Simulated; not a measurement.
Level of theory: DFT PBE, scalar-relativistic, plane waves, PAW. Settings: cutoff 420 eV, Γ-centred meshes spaced at most about 0.3 Å⁻¹, and about 0.25 Å⁻¹ or finer for metals (2π included), Gaussian smearing. No spin polarisation in the final relaxations.

These are static total energies at zero pressure. All come from trial cells, and lower structures may exist.

Question: These unrelaxed guesses for Al3Si3N are each relaxed within their symmetry. Order them by the energy at which they end, lowest first.
A.

Space group Pm-3m (No. 221). a = 4.365 Å, b = 4.365 Å, c = 4.365 Å, α = 90.00°, β = 90.00°, γ = 90.00°
```tsv
atom	site	symmetry	x	y	z
Al	3d	4/mm.m	0.0000	0.5000	0.0000
Si	3c	4/mm.m	0.5000	0.0000	0.5000
N	1b	m-3m	0.5000	0.5000	0.5000
```

B.

Space group P4/mmm (No. 123). a = 3.461 Å, b = 3.461 Å, c = 8.009 Å, α = 90.00°, β = 90.00°, γ = 90.00°
| atom | site | symmetry | x | y | z |
| --- | --- | --- | --- | --- | --- |
| Al | 2h | 4mm | 0.5000 | 0.5000 | 0.2778 |
| Al | 1a | 4/mmm | 0.0000 | 0.0000 | 0.0000 |
| Si | 2g | 4mm | 0.0000 | 0.0000 | 0.3354 |
| Si | 1c | 4/mmm | 0.5000 | 0.5000 | 0.0000 |
| N | 1b | 4/mmm | 0.0000 | 0.0000 | 0.5000 |

Answer: B (ends in P4/mmm, 0 meV/atom), A (ends in Pm-3m, 297 meV/atom). Even the lowest end lies +0.26 eV/atom against the elements.

Cells relaxed within their symmetry can be saddle points. Some structure types and database cells were kept out of the candidates from the start, so a known form may be missing.

Timing: of two of the runs behind this (PBE cell relaxation; inputs of 7 atoms), the shorter took 18 s of wall time and the longer 58 s, on one thread of Arm Neoverse V1. Launch command: `dft run input.yaml --threads 1 --pin off --max-ram 2048MiB --backend cpu --events-out ev --progress --plain --runs-dir out`. The hosts were shared, and the program was a development build.
